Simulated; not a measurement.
## Two states of MnN

```xyz
4
Lattice="4.1945 2.0973 2.0973 2.0973 4.1945 2.0973 2.0973 2.0973 4.1945" Properties=species:S:1:pos:R:3 pbc="T T T"
Mn    0.0000    0.0000    0.0000
Mn    4.1945    4.1945    4.1945
N     2.0973    2.0973    2.0973
N     6.2918    6.2918    6.2918
```

The numbers come from plane-wave PAW DFT: r2SCAN, with U_eff = 1.68 eV on Mn d (all-electron-ortho-atomic projectors), 500 eV, 7×7×7 Γ-centred k points, fermi-dirac occupations (width 0.0164 eV). Nothing was relaxed.

State A: Mn1 up, Mn2 down (collinear spin). State B: Mn1 up, Mn2 up (collinear spin).

Problem. Which state is lower, and how do they differ?

Solution. State B is lower by 201.1 meV an atom at zero smearing.

```tsv
state	free energy (meV/atom)	largest moment in a small sphere (μB)	net moment (μB/cell)	gap on mesh (eV)	pressure (GPa)	largest force (eV/Å)
A	200.9	3.37	0.00	metal	5.2	0.00
B	0.0	3.61	7.90	metal	13.2	0.00
```

Origin: a known structure type with other elements, at an estimated volume, so it need not be a known compound. Caveats: another magnetic order, which this cell may not hold, can open a gap; the k mesh is coarse if the cell is a metal; atoms or cell far from equilibrium.

Run times: of two timed runs behind this (inputs of 4 atoms), the shorter needed 40 s of wall time and the longer 45 s, on one thread of AMD EPYC 9R45 (Zen 5). Launch command: `dft run input.yaml --threads 1 --pin off --max-ram 2560MiB --backend cpu --events-out ev --progress --plain --runs-dir out`. The hosts were shared with other jobs. The program was a development build.
